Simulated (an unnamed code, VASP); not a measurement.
## One calculation of As, two programs

```
As
1.0
     2.49035    0.00000    0.00000
     0.00000    2.49035    0.00000
     0.00000    0.00000    2.49035
As
1
Direct
  0.00000 0.00000 0.00000
```

Alike in both runs: task relaxation of cell and atoms; functional PBE; k mesh 13 × 13 × 13; occupations fermi-dirac, width 0.03 eV; no spin polarisation.

|  | VASP | unnamed code |
| --- | --- | --- |
| version | VASP 6.6.1 | unnamed code |
| potentials or method | VASP PAW PBE potentials, release 64 (As) | PAW with the unnamed code's default frozen-core files, scalar-relativistic |
| plane-wave cutoff (eV) | 600 | 420 |
| valence electrons in the cell | 5 | 15 |

The unnamed code gave:

```
relaxed volume (Å³/atom)                                     : 20.33
relaxed cell length with the largest relative difference (Å) : 2.729
energy change over the relaxation (meV/atom)                 : -482
```

Task: What did VASP give for the same quantities?

Result: Relaxed volume (Å³/atom): 20.38; relaxed cell length with the largest relative difference (Å): 2.731; energy change over the relaxation (meV/atom): -496.

The two sets of potentials don't hold the same shells in valence.

Caveats: the volume moved by over 15 % (VASP).

How long it took:

|  | VASP | unnamed code |
| --- | --- | --- |
| wall time | not given | 6.5 s |
| run on | 1 core | 1 thread |
| processor | Intel Xeon Platinum 8488C (Sapphire Rapids) | not recorded |
| launch command | `mpirun -np 1 vasp_std > vasp.out` | `dft run input.yaml --threads 1 --pin off --max-ram 2048MiB --backend cpu --events-out ev --progress --plain --runs-dir out` |

Each run was timed once on a host shared with other jobs, which can slow it. The unnamed code's time covers its whole relaxation, of 8 steps. The unnamed code was a development build. These times show the scale of the cost.
